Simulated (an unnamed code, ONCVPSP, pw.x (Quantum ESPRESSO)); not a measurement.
## From atom to crystal: ONCV potential for Al (Z = 13)

- Element: aluminium (Al)
- Generator: ONCVPSP 4.0.1.1 (patched build)
- Type: optimised norm-conserving Vanderbilt (ONCV)
- Functional: PBEsol
- Relativity: scalar-relativistic
- Frozen core: [Ne]
- Valence charge: 3
- Reference configuration: 3s2 3p0.75 (charge +0.25)
- Partial waves: 3s: rc 1.70 bohr, ncon 4, nbas 9, qcut 3 1/bohr, 1 projector; 3p: rc 2.85 bohr, ncon 4, nbas 8, qcut 2.4 1/bohr, 1 projector; d scattering state at 0.25 Ha: rc 2.50 bohr, ncon 3, nbas 8, qcut 3.2 1/bohr, 1 projector
- Local potential: polynomial inside 1.65 bohr (lpopt 5, dvloc0 0 Ha)
- Core correction: Teter function, fcfact 3.25, rcfact 1.45

Crystal test: bcc Al in pw.x 7.5, no spin, 14³ k-points, Fermi–Dirac smearing 0.01 Ry, cutoffs 80/320 Ry. The reference is all-electron LAPW (unnamed code) with the same functional, mesh and smearing; V0 and B0 come from Birch–Murnaghan fits to the pressures at five volumes. Errors are pseudo minus all-electron; Δ is the rms difference of the E(V) curves that follow from these fits, minima aligned, over ±6 % about the mean V0. Mesh and smearing are coarse, so the numbers serve the comparison and aren't converged zero-temperature values; the lattice is a test structure that the element need not adopt.

```json
{"V (Å³/atom)": "15.746", "P all-electron (GPa)": "4.37", "P pseudo (GPa)": "3.83"}
{"V (Å³/atom)": "16.161", "P all-electron (GPa)": "2.13", "P pseudo (GPa)": "1.59"}
{"V (Å³/atom)": "16.575", "P all-electron (GPa)": "0.16", "P pseudo (GPa)": "-0.36"}
{"V (Å³/atom)": "16.989", "P all-electron (GPa)": "-1.55", "P pseudo (GPa)": "-2.07"}
{"V (Å³/atom)": "17.404", "P all-electron (GPa)": "-3.06", "P pseudo (GPa)": "-3.56"}
```

All-electron: a0 = 3.215 Å (V0 = 16.61 Å³/atom), B0 = 72.6 GPa.

Pseudopotential: mean pressure error (GPa): -0.52; a0 (Å): 3.207; a0 error (%): -0.24; B0 error (%): +2.6; Δ (meV/atom): 1.9. The largest radius (2.85 bohr) exceeds half the bond length (2.63 bohr), so the spheres overlap, which is one possible source of error among others.

**Question.** At the middle volume, how do free energy and pressure move when the wave cutoff is lowered (ecutrho kept at four times it)?

**Answer.**

```csv
cutoff (Ry),shift of F (meV/atom),shift of P (GPa)
36,+7.0,+0.06
48,+3.5,-0.02
64,+1.3,+0.08
```

Input at the middle volume:

```
&control
  calculation='scf', prefix='x', pseudo_dir='./', outdir='./tmp', tstress=.true., disk_io='none'
/
&system
  ibrav=0, nat=1, ntyp=1, ecutwfc=80, ecutrho=320, nbnd=8,
  occupations='smearing', smearing='fd', degauss=0.01
/
&electrons
  conv_thr=1e-09, mixing_beta=0.4, electron_maxstep=70
/
ATOMIC_SPECIES
Al 1.0 Al.UPF
CELL_PARAMETERS angstrom
  -1.60619344 1.60619344 1.60619344
  1.60619344 -1.60619344 1.60619344
  1.60619344 1.60619344 -1.60619344
ATOMIC_POSITIONS crystal
Al 0.0000 0.0000 0.0000
K_POINTS automatic
14 14 14 0 0 0
```

```bash
pw.x < Al.scf.in > Al.scf.out
```

Lines of the output:

```
Message from routine setup:
     using ibrav=0 with symmetry is DISCOURAGED, use correct ibrav instead
     lattice parameter (alat)  =       5.2572  a.u.
     unit-cell volume          =     111.8536 (a.u.)^3
     number of electrons       =         3.00
     number of Kohn-Sham states=            8
     kinetic-energy cutoff     =      80.0000  Ry
     charge density cutoff     =     320.0000  Ry
     scf convergence threshold =      1.0E-09
     Exchange-correlation= PBESOL
     number of k points=   104  Fermi-Dirac smearing, width (Ry)=  0.0100
     iteration #  1     ecut=    80.00 Ry     beta= 0.40
     total energy              =      -4.55132042 Ry
     estimated scf accuracy    <       0.00878649 Ry
     iteration #  2     ecut=    80.00 Ry     beta= 0.40
     total energy              =      -4.55018805 Ry
     estimated scf accuracy    <       0.00277005 Ry
     iteration #  3     ecut=    80.00 Ry     beta= 0.40
     total energy              =      -4.55029191 Ry
     estimated scf accuracy    <       0.00000116 Ry
     iteration #  4     ecut=    80.00 Ry     beta= 0.40
     total energy              =      -4.55029258 Ry
     estimated scf accuracy    <       0.00000008 Ry
     iteration #  5     ecut=    80.00 Ry     beta= 0.40
     total energy              =      -4.55029258 Ry
     estimated scf accuracy    <       0.00000001 Ry
     iteration #  6     ecut=    80.00 Ry     beta= 0.40
     the Fermi energy is     7.8314 ev
!    total energy              =      -4.55029258 Ry
     estimated scf accuracy    <          3.7E-11 Ry
     smearing contrib. (-TS)   =      -0.00173619 Ry
     The total energy is F=E-TS. E is the sum of the following terms:
     one-electron contribution =       2.92206781 Ry
     hartree contribution      =       0.00492992 Ry
     xc contribution           =      -2.08012844 Ry
     ewald contribution        =      -5.39542568 Ry
     convergence has been achieved in   6 iterations
          total   stress  (Ry/bohr**3)                   (kbar)     P=       -3.62
     Message from routine punch:
     Nothing written, as per user request (disk_io='none')
```

The run at the middle volume (104 k-points, 6 iterations) took about 11 s on one core of a shared host (Neoverse-V1, 32 threads, 247 GiB, load 34).
